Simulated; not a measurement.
## What a trial cell of Ca2Cu relaxes into

Theory: DFT PBE, scalar-relativistic, plane waves, PAW. Cutoff 420 eV, Γ-centred k mesh, Gaussian smearing, no spin polarisation in the final step.

The start puts Ca2Cu on the rutile structure type (P4_2/mnm, No. 136), with Cu in place of Ti, Ca in place of O, at a guessed volume.

```
Ca Cu
1.0
     6.64685    0.00000    0.00000
     0.00000    6.64685    0.00000
     0.00000    0.00000    4.28124
Ca Cu
4 2
Direct
  0.30600 0.30600 0.00000
  0.19400 0.80600 0.50000
  0.69400 0.69400 0.00000
  0.80600 0.19400 0.50000
  0.00000 0.00000 0.00000
  0.50000 0.50000 0.50000
```

Steps on the 6×6×10 mesh (6 atoms). 3 of 5 steps are shown, and the free energy counts from the last. Trial steps that were taken back and renewals of the plane-wave basis can be among the rows.

```tsv
step	ΔF (meV/atom)	V (Å³/atom)	P (GPa)	largest force component (eV/Å)
1	20.5	31.52	1.90	0.261
2	0.3	33.26	0.10	0.016
5	0.0	33.43	-0.02	0.000
```

A final relaxation ran on a 6×6×10 mesh. The relaxed crystal, P4_2/mnm (No. 136):

```cif
data_structure
_symmetry_space_group_name_H-M 'P4_2/mnm'
_symmetry_Int_Tables_number 136
_cell_length_a 6.8696
_cell_length_b 6.8696
_cell_length_c 4.2498
_cell_angle_alpha 90.000
_cell_angle_beta 90.000
_cell_angle_gamma 90.000
_cell_volume 200.56
loop_
_atom_site_label
_atom_site_type_symbol
_atom_site_symmetry_multiplicity
_atom_site_Wyckoff_symbol
_atom_site_fract_x
_atom_site_fract_y
_atom_site_fract_z
_atom_site_occupancy
Ca1 Ca 4 f 0.29638 0.29638 0.00000 1
Cu1 Cu 2 a 0.00000 0.00000 0.00000 1
```

```json
{
  "Volume per atom": "33.43 Å³",
  "Density": "2.38 g/cm³",
  "Energy over the elements": "-0.01 eV/atom",
  "Gap on the 6×6×10 mesh": "0 eV (a metal)"
}
```

The zero of energy is the elements' standard structures at the same level; no fitted shifts are applied.

The final run used a 6×6×10 mesh on its 6-atom cell and 0.10 eV smearing. For metals, differences of a few meV/atom aren't resolved.

A structure relaxed within its symmetry needn't be a true minimum.

Cost: 3 runs of about 5.9 core-minutes in all, on Intel Xeon Platinum 8259CL (Skylake/Cascade Lake) (shared hosts).